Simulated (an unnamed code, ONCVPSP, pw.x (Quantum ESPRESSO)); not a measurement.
**From atom to crystal: ONCV potential for Sc (Z = 21)**

ONCVPSP 4.0.1 input, shortened (lines: element, Z, core and valence counts, functional; n l f; lmax; l rc ep ncon nbas qcut; lloc lpopt rc5 dvloc0; l nproj debl; icmod fcfact rcfact), PBE, scalar-relativistic:

```
  Sc 21.00    3    5        4      upf
    1    0    2.00
    2    0    2.00
    2    1    6.00
    3    0    2.00
    3    1    6.00
    3    2    1.00
    4    0    1.75
    4    1    0.25
    3
    0    1.70    0.00    3    6    8.70
    1    2.05    0.00    4    9    6.70
    2    2.15    0.00    5    9    6.30
    3    1.95    0.43    3    6    4.90
    4    4    1.65    4.00
    0    2    0.80
    1    2    2.20
    2    2    4.00
    3    2    0.40
    0    0.00    0.00
```

Atomic tests: cutoffs needed: 20 Ha and 39 Ha (the cutoffs (Ha) at which the residual kinetic energy of the hardest occupied pseudo-wave falls to 1 and 0.1 mHa per electron) The cutoffs count occupied waves only; projector 2 of the d channel, the hardest unoccupied one, needs 71 Ha at the loose tolerance.; ghost test: no bound ghost flagged; no localised positive-energy state flagged; largest excitation error: -1.9 meV (all-electron minus pseudo) for 3s2 3p6 3d1 4s0 4p0, out of 4 test configurations.

Crystal test: fcc Sc in pw.x 7.5, no spin, 12³ k-points, Fermi–Dirac smearing 0.01 Ry, cutoffs 90/360 Ry. The reference is all-electron LAPW (unnamed code) with the same functional, mesh and smearing; V0 and B0 come from Birch–Murnaghan fits to the pressures at five volumes. Errors are pseudo minus all-electron; Δ is the rms difference of the E(V) curves that follow from these fits, minima aligned, over ±6 % about the mean V0. Mesh and smearing are coarse, so the numbers serve the comparison and aren't converged zero-temperature values; the lattice is a test structure that the element need not adopt.

| V (Å³/atom) | P all-electron (GPa) | P pseudo (GPa) |
| --- | --- | --- |
| 23.612 | 2.83 | 3.04 |
| 24.234 | 1.35 | 1.54 |
| 24.855 | 0.01 | 0.19 |
| 25.476 | -1.19 | -1.03 |
| 26.098 | -2.28 | -2.13 |

All-electron: a0 = 4.633 Å (V0 = 24.86 Å³/atom), B0 = 50.8 GPa.

Pseudopotential: mean pressure error (GPa): +0.18; a0 (Å): 4.638; a0 error (%): +0.12; B0 error (%): -0.1; Δ (meV/atom): 1.0.

Q: At the middle volume, how do free energy and pressure move when the wave cutoff is lowered (ecutrho kept at four times it)?

A:

| cutoff (Ry) | shift of F (meV/atom) | shift of P (GPa) |
| --- | --- | --- |
| 40 | +81.8 | -3.17 |
| 54 | +4.3 | -0.18 |
| 72 | +1.1 | -0.04 |

The 8 pw.x runs together took about 3.8 min on one core of a shared server CPU.
